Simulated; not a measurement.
The calculation used DFT PBE, scalar-relativistic, plane waves, PAW. Settings: cutoff 420 eV, Γ-centred meshes spaced at most about 0.3 Å⁻¹, and about 0.25 Å⁻¹ or finer for metals (2π included), Gaussian smearing. No spin polarisation in the final relaxations.

All energies are static (0 K, no zero-point motion). All come from trial cells, and lower structures may exist.

Task: Order these relaxed structures of La2S by energy, lowest first, with the energy over the lowest of them.
A.

```
CELL_PARAMETERS angstrom
0.00000 3.49453 3.49453
3.49453 0.00000 3.49453
3.49453 3.49453 0.00000
ATOMIC_POSITIONS crystal
La 0.25000 0.25000 0.25000
La 0.75000 0.75000 0.75000
S 0.00000 0.00000 0.00000
```

B.

```
CELL_PARAMETERS angstrom
4.08070 0.00000 0.00000
-2.04035 3.53399 0.00000
0.00000 0.00000 6.82185
ATOMIC_POSITIONS crystal
La 0.33333 0.66667 0.75495
La 0.66667 0.33333 0.24505
S 0.00000 0.00000 0.00000
```

C.

```
CELL_PARAMETERS angstrom
6.88964 0.00000 0.00000
0.00000 6.88964 0.00000
0.00000 0.00000 4.13620
ATOMIC_POSITIONS crystal
La 0.29187 0.29187 0.00000
La 0.20813 0.79187 0.50000
La 0.79187 0.20813 0.50000
La 0.70813 0.70813 0.00000
S 0.00000 0.00000 0.00000
S 0.50000 0.50000 0.50000
```

D.

```
CELL_PARAMETERS angstrom
-1.80532 1.80532 6.75380
1.80532 -1.80532 6.75380
1.80532 1.80532 -6.75380
ATOMIC_POSITIONS crystal
La 0.62719 0.62719 0.00000
La 0.37281 0.37281 0.00000
S 0.00000 0.00000 0.00000
```

Result: C (0 meV/atom), B (29 meV/atom), D (219 meV/atom), A (237 meV/atom). Forms: C anti-rutile type, P4_2/mnm; B anti-cadmium iodide type, P-3m1; D I4/mmm; A anti-fluorite type, Fm-3m. Counting S atoms around La (those within 1.25 times the shortest such distance or 1.15 times the sum of covalent radii): C has La 3; B has La 3; D has La 4; A has La 4.

A magnetic state wasn't ruled out in cells without spin, among them P-3m1, I4/mmm, Fm-3m. Cells relaxed within their symmetry can be saddle points. Some types were kept out of the candidates beforehand, so the set may lack a known form.

Timing: 4 of the runs behind this (PBE cell relaxation; inputs of 3 to 6 atoms) took 38 s to 4.5 min of wall time each, on one thread of Arm Neoverse V1. Launch command: `dft run input.yaml --threads 1 --pin off --max-ram 2560MiB --backend cpu --events-out ev --progress --plain --runs-dir out`. The hosts were shared with other jobs. The program was a development build.
